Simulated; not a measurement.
Below is a relaxed structure of BiSe2. The cell was found from a structure generator's guess, not taken from experiment.

These are results of DFT PBE, scalar-relativistic, plane waves, PAW, not measurements. Cutoff 420 eV, Γ-centred mesh, Gaussian smearing, no spin polarisation.

```cif
data_structure
_symmetry_space_group_name_H-M 'P 1'
_symmetry_Int_Tables_number 1
_cell_length_a 4.6826
_cell_length_b 4.6826
_cell_length_c 3.9436
_cell_angle_alpha 90.000
_cell_angle_beta 90.000
_cell_angle_gamma 90.000
_cell_volume 86.47
loop_
_atom_site_label
_atom_site_type_symbol
_atom_site_fract_x
_atom_site_fract_y
_atom_site_fract_z
_atom_site_occupancy
Bi1 Bi 0.50000 0.50000 0.50000 1
Se1 Se 0.00000 0.50000 0.00000 1
Se2 Se 0.50000 0.00000 0.00000 1
```

The zero of energy is the elements' standard structures at the same level; no fitted shifts are applied.

Question: What space group does it have?

Answer: P4/mmm (No. 123). Conventional cell: a = 4.683 Å, c = 3.944 Å. Bi has 8 Se at 3.06 Å; Se has 4 Bi at 3.06 Å and 4 Se at 3.31 Å.

Question: What is its formation energy per atom?

Answer: +0.05 eV/atom. The separate elements lie lower, so it is unstable against them.

Question: Is it a metal?

Answer: Yes, bands cross the Fermi level on the 10×10×12 mesh.

The last run used a 10×10×12 mesh (in the run's order of axes) for its 3-atom cell and Gaussian smearing of 0.10 eV. These runs have no spin–orbit coupling, which can matter for Bi. An odd number of electrons in the primitive cell allows no gap without spin; a larger cell or a magnetic state could open one. The cell is a metal run without spin; a magnetic state may lie lower. The reference form of Se is held partly by dispersion forces, which this level lacks. A structure relaxed within its symmetry needn't be a true minimum.

Wall-clock times, where recorded: PBE single point (6 atoms), 13 s; PBE cell relaxation (2 runs, 3 to 6 atoms), 72 s to 4.2 min each. They ran on one thread of Intel Xeon at 2.7 GHz. Launch command: `dft run input.yaml --threads 1 --pin off --max-ram 2560MiB --backend cpu --events-out ev --progress --plain --runs-dir out`. This isn't a like-for-like benchmark. The hosts were shared, and the program was a development build.
